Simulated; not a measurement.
These are results of DFT PBE, scalar-relativistic, plane waves, PAW, not measurements. Settings: cutoff 420 eV, Γ-centred meshes spaced at most about 0.3 Å⁻¹, and about 0.25 Å⁻¹ or finer for metals (2π included), Gaussian smearing. Spin is collinear in cells that carry moments; the others ran without spin or lost their moments.

All energies are static (0 K, no zero-point motion).

Two relaxed structures of Sr4AuN3:

A. (no moments)

Space group P4/mmm (No. 123). a = 3.272 Å, b = 3.272 Å, c = 14.353 Å, α = 90.00°, β = 90.00°, γ = 90.00°
| atom | site | symmetry | x | y | z |
| --- | --- | --- | --- | --- | --- |
| Sr | 2g | 4mm | 0.0000 | 0.0000 | 0.8282 |
| Sr | 2g | 4mm | 0.0000 | 0.0000 | 0.3892 |
| Au | 1c | 4/mmm | 0.5000 | 0.5000 | 0.0000 |
| N | 2h | 4mm | 0.5000 | 0.5000 | 0.2591 |
| N | 1d | 4/mmm | 0.5000 | 0.5000 | 0.5000 |

B. (parallel moments up to 0.6 μB)

Space group I4/mmm (No. 139). a = 5.753 Å, b = 5.753 Å, c = 10.944 Å, α = 90.00°, β = 90.00°, γ = 90.00°
| atom | site | symmetry | x | y | z |
| --- | --- | --- | --- | --- | --- |
| Sr | 4e | 4mm | 0.0000 | 0.0000 | 0.2791 |
| Sr | 4c | mmm. | 0.0000 | 0.5000 | 0.0000 |
| Au | 2a | 4/mmm | 0.0000 | 0.0000 | 0.0000 |
| N | 4d | -4m2 | 0.0000 | 0.5000 | 0.2500 |
| N | 2b | 4/mmm | 0.5000 | 0.5000 | 0.0000 |

Problem. Which is lower in energy, and by how much?

Solution. B is lower, by 17 meV/atom. A has space group P4/mmm (No. 123), 19.2 Å³/atom and no gap on its mesh; B has space group I4/mmm (No. 139), 22.6 Å³/atom and no gap. Counting N atoms around Au and Sr (those within 1.25 times the shortest such distance or 1.15 times the sum of covalent radii; a plus sign parts nearer from farther groups; the shortest distance is added where it is long for a bond; a slash parts the counts of unlike sites), A has Sr 4/8, Au 2 from 3.7 Å and B has Sr 4/1+4, Au 12 from 4.0 Å. Their magnetic states differ too, which can make part of the margin. The lower one is the more open, so pressure narrows the difference. Both come from invented guesses. The lowest form computed isn't among them: it has space group P4/mmm (No. 123), 25.1 Å³/atom and lies 124 meV/atom below the best shown.

The k mesh leaves some 4 meV/atom of noise in the energy of each metallic cell. Spin–orbit coupling, which can matter for Au, is left out. The magnetic state reached may not be the lowest. Cells relaxed within their symmetry can be saddle points. Some structure types and database cells were kept out of the candidates from the start, so a known form may be missing.
